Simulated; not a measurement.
# What DFT gives for GaSn7O16

```
Ga Sn O
1.0
     4.71118    4.71118    0.00000
    -4.71118    4.71118    0.00000
     0.00000    0.00000    6.21876
Ga Sn O
1 7 16
Direct
  0.00000 0.98956 0.98668
  0.00000 0.98900 0.51280
  0.50000 0.50000 0.00000
  0.50000 0.50000 0.50000
  0.50000 0.00000 0.25000
  0.50000 0.00000 0.75000
  0.00000 0.51623 0.24937
  0.00000 0.50000 0.75000
  0.31793 0.00000 0.00000
  0.30400 0.00000 0.50000
  0.80400 0.50000 0.00000
  0.80400 0.50000 0.50000
  0.68207 0.00000 0.00000
  0.69600 0.00000 0.50000
  0.19600 0.50000 0.00000
  0.19600 0.50000 0.50000
  0.50000 0.69600 0.25000
  0.50000 0.69600 0.75000
  0.00000 0.20496 0.26143
  0.00000 0.20496 0.73857
  0.50000 0.30400 0.25000
  0.50000 0.30400 0.75000
  0.00000 0.79504 0.26143
  0.00000 0.79504 0.73857
```

The numbers come from plane-wave PAW DFT: r2SCAN, with U_eff = 8.53 eV on O p (all-electron-ortho-atomic projectors), collinear spin, 500 eV, 3×3×3 (shifted by 0.5, 0.5, 0 steps) k points, fermi-dirac occupations (width 0.1 eV). Nothing was relaxed.

Magnetic state (reached from a saved solution, and it need not be the lowest): O19 up.

- Stress: The pressure is 2.7 GPa (compression positive), so with the atoms held at these fractions the cell would first expand; the forces are large, so a full relaxation may end otherwise. The principal stresses -2.6, 4.3, 6.5 GPa differ, so its shape would change too.
- Contacts: Sn–O at 1.86 Å: least valence density 0.99 e/Å³ and ELF 0.24 there. Ga–O at 2.02 Å: least valence density 0.54 e/Å³ and ELF 0.24 there. These are pseudo-fields; inside the PAW spheres they differ from the all-electron ones.
- Forces: The largest is on O23: 4.76 eV/Å, components (-3.24, 3.24, -1.28). It makes 162° with the line to a nearest neighbour, Sn7 at 1.86 Å, pointing away from it.
- Moments: O19 +0.98 μB of spin moment in Bader basins; net size 1.00 μB a cell.
- Charges: Bader charges in e: Ga +2.17, Sn +2.89, O -1.45 to -0.76. In the mean Sn gives up most and O takes most.
- Band edges: Within 0.7 eV of the edges, the states project mainly on O p (95 %) below the gap and on O p (63 %) above it.
- Electronic structure: The gap on the k mesh is 5.54 eV; the mesh may miss the band edges, so the true gap of this level can be smaller.

Origin: a cell with a point defect, so it need not be a known compound. Caveats: an odd or shifted mesh can miss the band edges, so this level's true gap may be smaller; no spin-orbit coupling, which can shift this gap by tenths of an eV; atoms or cell far from equilibrium.

Run time: the run behind this (24 atoms in its input) took 1.8 min (wall time) on 4 threads (processor not recorded). The program was a development build.
